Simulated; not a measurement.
## What a trial cell of Zn3H relaxes into

The calculation used an electronic-structure code, DFT PBE, scalar-relativistic, plane waves, PAW.

Zn3H was placed on the A15 structure type (Pm-3n, No. 223), with H in place of Si, Zn in place of Cr, at a guessed volume.

Input of the last, converged step (default PAW datasets):

```yaml
crystal:
  lattice:
    - [4.7474177718, 0.0, 0.0]
    - [0.0, 4.7474177718, 0.0]
    - [0.0, 0.0, 4.7474177718]
  atoms:
    - { symbol: Zn, position: [0.0, 0.5, 0.25] }
    - { symbol: Zn, position: [0.0, 0.5, 0.75] }
    - { symbol: Zn, position: [0.25, 0.0, 0.5] }
    - { symbol: Zn, position: [0.75, 0.0, 0.5] }
    - { symbol: Zn, position: [0.5, 0.75, 0.0] }
    - { symbol: Zn, position: [0.5, 0.25, 0.0] }
    - { symbol: H, position: [0.0, 0.0, 0.0] }
    - { symbol: H, position: [0.5, 0.5, 0.5] }
basis:
  ecutwfc: 420
kpoints:
  mp_grid: { grid: [8, 8, 8] }
hamiltonian:
  xc: pbe
scf:
  occupations: { method: gaussian, width: 0.1 }
output:
  forces: true
  stress: true
  eigenvalues: true
relax:
  adjacent_minimum: "off"
  f_tol: 0.01
  max_steps: 80
  cell: { stress_tol: 0.05 }
```

Launched as:

```bash
dft run input.yaml --threads 1 --pin off --max-ram 2560MiB --backend cpu --events-out ev --progress --plain --runs-dir out
```

Time: 18 s on 1 thread of Intel(R) Xeon(R) 6975P-C (Granite Rapids) (shared host), peak memory 0.48 GiB.

End of the output:

```
SCF converged after 6 iterations
Free energy (F): -19942.374566 eV
Harris-Foulkes:  -19942.374566 eV  (|F-HF|=2.55e-11)
Internal energy: -19942.364678 eV  (E = F + TS)
E sigma→0 (E₀):  -19942.369622 eV
Entropy (-TS):   -0.009888 eV (-1.236 meV/atom)
Fermi energy:    8.983320 eV
--- Per-component energies (eV) ---
  E_band       = 171.628586
  E_kinetic    = 807.525659
  E_local      = -10061.613941  (includes V_loc(G=0)·N_el)
  E_nonlocal   = 3668.134002
  E_hartree    = 4222.900717
  E_xc         = -840.847148
  E_vxc        = -334.320912  (∫ρ·V_xc dr)
  E_paw        = -10951.036861  (= ΣΔE_a)
  E_vpaw       = -2353.893627  (= ΣTr[D̂ρ^β])
  E_aug_tail   = -0.004522  (compensation charges beyond the density's cutoff)
  E_ewald      = -6787.422586
  E_smearing   = -0.009888  (= −TS)
  E_closure    =  0.000000  (closes the sum)
  Σ components = -19942.374566   (vs F -19942.374566, Δ=0.00e0)
--- Forces (eV/Å), atoms counted from 1 ---
  atom   1  Zn     0.00000000     0.00000000     0.00000000
  atom   2  Zn     0.00000000     0.00000000     0.00000000
  atom   3  Zn     0.00000000     0.00000000     0.00000000
  atom   4  Zn     0.00000000     0.00000000     0.00000000
  atom   5  Zn     0.00000000     0.00000000     0.00000000
  atom   6  Zn     0.00000000     0.00000000     0.00000000
  atom   7  H      0.00000000     0.00000000     0.00000000
  atom   8  H      0.00000000     0.00000000     0.00000000
  max |Σ_I F_I| component: 8.67e-18 eV/Å
--- Stress (GPa, compression-positive) ---
        0.045340       0.000000       0.000000
        0.000000       0.045340       0.000000
        0.000000       0.000000       0.045340
  P = ⅓ Tr σ = 0.0453 GPa (0.453 kbar)
--- Relaxed structure (2 steps of the walk, 2 accepted, 1 SCFs on fresh bases) ---
  F+E_penalty+E_count = -19942.37456584 eV   max|allowed force component| = 6.317e-17 eV/Å   (the final SCF, on the basis selected at the relaxed cell)
  cell:  # Å, volume = 107.1428 Å³
    - [4.749570, 0.000000, 0.000000]
    - [0.000000, 4.749570, 0.000000]
    - [0.000000, 0.000000, 4.749570]
  atoms:
    - { symbol: Zn, position: [0.000000, 0.5, 0.25] }
    - { symbol: Zn, position: [0.000000, 0.5, 0.75] }
    - { symbol: Zn, position: [0.25, 0.000000, 0.5] }
    - { symbol: Zn, position: [0.75, 0.000000, 0.5] }
    - { symbol: Zn, position: [0.5, 0.75, 0.000000] }
    - { symbol: Zn, position: [0.5, 0.25, 0.000000] }
    - { symbol: H, position: [0.000000, 0.000000, 0.000000] }
    - { symbol: H, position: [0.5, 0.5, 0.5] }
```

Total energies depend on the potentials used, so only differences within one code and one set of settings carry meaning.

The result has space group Pm-3n (No. 223). Zn has 2 Zn at 2.37 Å, 4 H at 2.66 Å and 8 Zn at 2.91 Å; around H lie 12 Zn at 2.66 Å.

Against the elements it lies at 0.44 eV/atom. The zero of energy is the elements' standard structures at the same level (H₂ as a molecule); no fitted shifts are applied.

The k mesh leaves about 4 meV/atom of noise in metals.

A structure relaxed within its symmetry needn't be a true minimum.